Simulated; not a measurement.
# Bands of TiSi

```yaml
crystal:
  lattice:
    - [0.00000, 2.89542, 2.89542]
    - [2.89542, 0.00000, 2.89542]
    - [2.89542, 2.89542, 0.00000]
  atoms:
    - { symbol: Ti, position: [0.00000, 0.00000, 0.00000] }
    - { symbol: Si, position: [0.25000, 0.25000, 0.25000] }
```

Atom numbers follow the list: Ti1, Si2.

The cell was built from the zincblende type and relaxed in the same program, and has space group F-43m; it needn't be a known or the stable phase.

Theory: DFT, PBE, all-electron LAPW, scalar-relativistic.

Settings: a Γ-centred 12×12×12 k mesh, Fermi–Dirac smearing of 0.05 eV, basis error target 1 meV/atom, no spin polarisation.

Points in fractions of the reciprocal vectors of this cell: Γ (0, 0, 0), X (-0.5, -0.5, 0), U (-0.375, -0.375, 0.25), K (-0.375, 0, 0.375), L (0, 0, 0.5), W (-0.5, -0.25, 0.25). The path joins them by straight lines in the order Γ–X–U–K–Γ–L–W–X; legs that retrace an earlier one aren't tabulated. Energies are in eV from the top of the valence band.

Question: Is there a gap, and where are the band edges?

Answer: 0.16 eV, direct at X (-0.5, -0.5, 0) (so small a gap may close at points that the mesh and path miss).

Question: List the levels between -8 and 1 eV at the symmetry points.

Answer: 
Γ: -7.86, -0.93 (×3)
X: -5.87, -2.57, 0.00 (×2), 0.16
U: -5.92, -2.09, -1.02, -0.20, 0.34
K: -5.92, -2.09, -1.02, -0.20, 0.34
L: -6.39, -2.51, -0.67 (×2)
W: -5.87, -1.79, -1.28, -0.17, 0.20

Run time: the run behind this (2 atoms in its input) took 31 s of wall time on one thread of Arm Neoverse V1, with a peak memory of 0.31 GiB. The command was `dft run input.yaml --threads 1 --pin off --max-ram 2048MiB --backend cpu --events-out ev --progress --plain --runs-dir out`. The host was shared, so the time is rough. The program was a development build.
